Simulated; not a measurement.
# ZrGeTe (PbFCl type): equation of state and elastic constants

The task here is to estimate one member of a computed series from the others.

Method: DFT PBE, scalar-relativistic, plane waves, PAW.

## Starting point

Symmetry: P4/nmm, No. 129, tetragonal system. Conventional cell: a = 3.814 Å, b = 3.814 Å, c = 9.337 Å, α = 90.00°, β = 90.00°, γ = 90.00°. Zr (site symmetry 4mm) has 4 Ge at 2.88 Å and 4 Te at 2.96 Å in its first shell of neighbours. Ge (site symmetry -4m2) is surrounded by 4 Ge at 2.70 Å and 4 Zr at 2.88 Å. Te (site symmetry 4mm) has 4 Zr at 2.96 Å in its first shell of neighbours.

Coordinates:

```xyz
6
Lattice="3.8145 0.0000 0.0000 0.0000 3.8145 0.0000 0.0000 0.0000 9.3373" Properties=species:S:1:pos:R:3 pbc="T T T"
Zr    1.9072    0.0000    2.1631
Zr    0.0000    1.9072    7.1742
Ge    0.0000    0.0000    0.0000
Ge    1.9072    1.9072    0.0000
Te    1.9072    0.0000    5.9467
Te    0.0000    1.9072    3.3906
```

This cell comes from an earlier session at PBE: 22.643 Å³/atom at 0.01 GPa, on a 8×8×4 mesh.

Volume factors to run: 0.980, 1.020, 0.960, 1.040, 1.070, 1.100, 0.945.

The first run:

input.yaml

```yaml
crystal:
  lattice:
    - [3.7888644282, 0.0, 0.0]
    - [0.0, 3.7888644282, 0.0]
    - [0.0, 0.0, 9.2746534135]
  atoms:
    - { symbol: Zr, position: [0.5, 0.0, 0.2316596679] }
    - { symbol: Zr, position: [0.0, 0.5, 0.7683403321] }
    - { symbol: Ge, position: [0.0, 0.0, 0.0] }
    - { symbol: Ge, position: [0.5, 0.5, 0.0] }
    - { symbol: Te, position: [0.5, 0.0, 0.636875592] }
    - { symbol: Te, position: [0.0, 0.5, 0.363124408] }
basis:
  ecutwfc: 420
  ecutrho_ratio: 4
kpoints:
  mp_grid: { grid: [8, 8, 4] }
hamiltonian:
  xc: pbe
scf:
  occupations: { method: gaussian, width: 0.05 }
output:
  forces: true
  stress: true
  eigenvalues: true
relax:
  f_tol: 0.01
  max_steps: 40
  cell: { stress_tol: 0.1, fix: [volume] }
```

The run is started by

```console
> dft run input.yaml --threads 4 --pin off --max-ram 7168MiB --backend cpu --events-out ev --progress --plain --runs-dir out
```

Steps of the session up to this table: Scaling the volume by 0.980; Scaling the volume by 1.020; Volume × 0.960; At 1.040 of the relaxed volume; At 1.070 of the relaxed volume; At 1.100 of the relaxed volume; Volume × 0.945.

One table of the session follows, with a row left open; its other results are not shown here.

It belongs to the step «Energy and pressure against volume». 

| volume (Å³/atom) | energy (meV/atom) | pressure (GPa) |
| --- | --- | --- |
| 21.398 | 8.47 | 2.81 |
| 21.738 | 4.03 | 1.45 |
| 22.190 | ? | ? |
| 22.643 | 0.00 | 0.01 |
| 23.096 | 1.12 | -0.77 |
| 23.549 | 1.60 | 0.22 |
| 24.228 | 1.73 | -0.22 |
| 24.908 | 3.10 | -0.37 |

**Question.** Estimate the row for volume (Å³/atom) = 22.190.

Worked estimate for «energy (meV/atom)». A straight line through the neighbours (21.738, 4.03) and (22.643, 0.00) gives 4.03 + (0.00 − 4.03) × (22.190 − 21.738) / (22.643 − 21.738) = 2.02; a parabola fitted to 4 rows on both sides gives 0.85.

As computed: energy (meV/atom): 1.21; pressure (GPa): 0.55. In «energy (meV/atom)» the line misses by +0.81 and the parabola by -0.36.

Wall times with 6 atoms in the input, where recorded: PBE fixed-volume relaxation (7 runs), 7.7 to 13 s each; PBE single point, 14 s; PBE elastic-constant run, 98 s. They ran on 4 threads of AMD EPYC 9R45 (Zen 5). Each time covers all that its run computed. The hosts were shared with other jobs. The program was a development build.
